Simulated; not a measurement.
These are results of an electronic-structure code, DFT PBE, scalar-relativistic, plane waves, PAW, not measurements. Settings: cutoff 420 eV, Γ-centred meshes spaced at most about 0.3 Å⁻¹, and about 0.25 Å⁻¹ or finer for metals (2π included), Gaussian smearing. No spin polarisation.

These are static total energies at zero pressure.

Compare these two cells of Zn₂CdTe₃, each relaxed at this level.

A.

```
CELL_PARAMETERS angstrom
4.45791 0.00000 0.00000
-2.22895 3.86066 0.00000
0.00000 0.00000 22.11230
ATOMIC_POSITIONS crystal
Zn 0.33333 0.66667 0.00173
Zn 0.66667 0.33333 0.16175
Zn 0.66667 0.33333 0.50134
Zn 0.66667 0.33333 0.84131
Cd 0.33333 0.66667 0.33388
Cd 0.33333 0.66667 0.67351
Te 0.33333 0.66667 0.12312
Te 0.33333 0.66667 0.46286
Te 0.33333 0.66667 0.80248
Te 0.66667 0.33333 0.28279
Te 0.66667 0.33333 0.62245
Te 0.66667 0.33333 0.96278
```

B.

```
CELL_PARAMETERS angstrom
-2.09035 2.09035 8.82866
2.09035 -2.09035 8.82866
2.09035 2.09035 -8.82866
ATOMIC_POSITIONS crystal
Zn 0.66729 0.66729 0.00000
Zn 0.33271 0.33271 0.00000
Cd 0.00000 0.00000 0.00000
Te 0.82845 0.82845 0.00000
Te 0.50000 0.50000 0.00000
Te 0.17155 0.17155 0.00000
```

Question: Which would you expect to be lower, and how large is the difference?

Answer: A is lower, by 257 meV/atom. A has Zn and Cd ordered on wurtzite sites, space group P3m1 (No. 156), 31.7 Å³/atom and a gap of 0.71 eV on its mesh; B has Zn and Cd ordered on rock salt sites, space group I4/mmm (No. 139), 25.7 Å³/atom and no gap. Counting Te atoms around Cd and Zn (those within 1.25 times the shortest such distance or 1.15 times the sum of covalent radii, 1.27 where that leaves under three), A has Zn 4, Cd 4 and B has Zn 6, Cd 6. The lower one is the more open, so pressure narrows the difference. In A, Zn on its first site is surrounded by 4 Te at 2.68–2.71 Å; around Cd on its first site lie 4 Te at 2.81–2.85 Å; Te on its first site is surrounded by 4 Zn at 2.68–2.71 Å; 9 more sites not described. In B, around Zn lie 6 Te at 2.85–2.96 Å; around Cd lie 6 Te at 2.96–3.03 Å; Te on a site of symmetry 4mm has 5 Zn at 2.85–2.96 Å and 1 Cd at 3.03 Å; 1 more site not described. Both come from invented guesses. The lowest form computed isn't among them: it has Zn and Cd ordered on zinc blende sites, space group P3m1 (No. 156), 31.7 Å³/atom and lies 5 meV/atom below the best shown.

These runs have no spin–orbit coupling, which can matter for Te. Kohn–Sham gaps at this level usually fall short of measured ones. The missing spin–orbit coupling can work the other way here. Cells relaxed within their symmetry can be saddle points. Some candidate types were left out of the draw beforehand, so a known form may be missing.
